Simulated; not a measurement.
**Kick test of a cell of ZrTi₃Ge₈**

The cell was found from a structure generator's guess, not taken from experiment.

The calculation used an electronic-structure code, DFT PBE, scalar-relativistic, plane waves, PAW. Cutoff 420 eV; k points 6×10×10 on the computed 12-atom cell (Γ-centred); Gaussian smearing, width 0.10 eV; no spin polarisation.

The cell below (12 atoms, space group Amm2 (No. 38)) is relaxed within its symmetry.

```
Zr Ti Ge
1.0
     7.47460    0.00000    0.00000
     0.00000    1.86768    7.27998
     0.00000   -1.86768    7.27998
Zr Ti Ge
1 3 8
Cartesian
  3.7373 0.0000 13.0445
  1.8605 0.0000 1.5236
  5.6141 0.0000 1.5236
  0.0000 0.0000 12.9971
  1.8514 0.0000 10.8775
  5.6232 0.0000 10.8775
  0.0000 0.0000 3.6420
  3.7373 0.0000 3.5742
  1.7975 0.0000 6.4187
  5.6771 0.0000 6.4187
  0.0000 0.0000 8.2551
  3.7373 0.0000 8.2071
```

For the test it was strained at random (σ = 1.5 % a component), the atoms were moved at random (σ = 0.05 Å), and all was relaxed again on a coarse 6×4×6 mesh (in the run’s order of axes) with 0.20 eV smearing, with no symmetry imposed.

Problem. Does it come back?

Solution. It returns, within 1 meV/atom of the unmoved cell on that mesh and with the same symmetry when read at 0.1 Å. No instability shows in this cell; modes of other wave vectors, which need another repeat, aren't tested.

Wall-clock times with 12 atoms in the input, where recorded: PBE single point, 17 s; PBE cell relaxation (2 runs), 5.3 to 7 min each. They ran on 4 threads of Arm Neoverse V2. Launch command: `dft run input.yaml --threads 4 --pin off --max-ram 8192MiB --backend cpu --events-out ev --progress --plain --runs-dir out`. This isn't a like-for-like benchmark. The hosts were shared with other jobs. The program was a development build.
